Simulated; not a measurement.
Level of theory: DFT PBE, scalar-relativistic, plane waves, PAW. Settings: cutoff 420 eV, Γ-centred meshes spaced at most about 0.3 Å⁻¹, and about 0.25 Å⁻¹ or finer for metals (2π included), Gaussian smearing. Spin is collinear in cells that carry moments; the others ran without spin or lost their moments.

Temperature and zero-point effects are left out.

Question: Order these relaxed structures of CaTaO6 by energy, lowest first, with the energy over the lowest of them.
A.
(no moments)
Space group C2/m (No. 12). a = 8.058 Å, b = 5.804 Å, c = 5.836 Å, α = 90.00°, β = 120.34°, γ = 90.00°
| atom | site | symmetry | x | y | z |
| --- | --- | --- | --- | --- | --- |
| Ca | 2d | 2/m | 0.0000 | 0.5000 | 0.5000 |
| Ta | 2a | 2/m | 0.0000 | 0.0000 | 0.0000 |
| O | 8j | 1 | 0.8487 | 0.2410 | 0.0901 |
| O | 4i | m | 0.3136 | 0.5000 | 0.6383 |

B.
(no moments)
Space group C2 (No. 5). a = 7.977 Å, b = 5.306 Å, c = 5.868 Å, α = 90.00°, β = 120.26°, γ = 90.00°
| atom | site | symmetry | x | y | z |
| --- | --- | --- | --- | --- | --- |
| Ca | 2b | 2 | 0.5000 | 0.9284 | 0.5000 |
| Ta | 2a | 2 | 0.0000 | 0.0121 | 0.0000 |
| O | 4c | 1 | 0.8021 | 0.1787 | 0.1003 |
| O | 4c | 1 | 0.1100 | 0.7002 | 0.8982 |
| O | 4c | 1 | 0.8364 | 0.1504 | 0.6724 |

C.
(parallel moments up to 0.3 μB)
Space group Cm (No. 8). a = 12.281 Å, b = 4.283 Å, c = 5.772 Å, α = 90.00°, β = 114.67°, γ = 90.00°
```tsv
atom	site	symmetry	x	y	z
Ca	2a	m	0.6527	0.0000	0.5353
Ta	2a	m	0.5065	0.5000	0.9812
O	2a	m	0.6162	0.5000	0.3357
O	4b	1	0.5787	0.8317	0.8455
O	2a	m	0.8468	0.0000	0.7646
O	4b	1	0.9347	0.3448	0.1617
```

D.
(no moments)
Space group P312 (No. 149). a = 6.347 Å, b = 6.347 Å, c = 3.902 Å, α = 90.00°, β = 90.00°, γ = 120.00°
```tsv
atom	site	symmetry	x	y	z
Ca	1a	3.2	0.0000	0.0000	0.0000
Ta	1c	3.2	0.3333	0.6667	0.0000
O	6l	1	0.1612	0.7909	0.7050
```

Answer: B (0 meV/atom), A (61 meV/atom), C (108 meV/atom), D (189 meV/atom). Counting O atoms around Ca and Ta (those within 1.25 times the shortest such distance or 1.15 times the sum of covalent radii; a plus sign parts nearer from farther groups): B has Ca 8, Ta 2+4; A has Ca 2+4, Ta 2+4; C has Ca 5+2, Ta 4+2; D has Ca 6, Ta 6. B holds O–O pairs (shortest 1.39 Å, as in peroxide); A holds O–O pairs (shortest 1.40 Å, as in peroxide); C holds O–O pairs (shortest 1.33 Å, as in superoxide) (bonds between like non-metal atoms; other contacts aren't counted). Origin: A, C and D, invented; B, invented, then shaken at random and relaxed again.

These runs have no spin–orbit coupling, which can matter for Ta. In C2, C2/m, P312 an odd number of electrons in the primitive cell allows no gap without spin; a larger cell or a magnetic state could open one. A magnetic state wasn't ruled out in cells without spin, among them C2, C2/m, P312. The magnetic state reached may not be the lowest. Cells relaxed within their symmetry can be saddle points. Some candidate types were left out of the draw beforehand, so a known form may be missing.
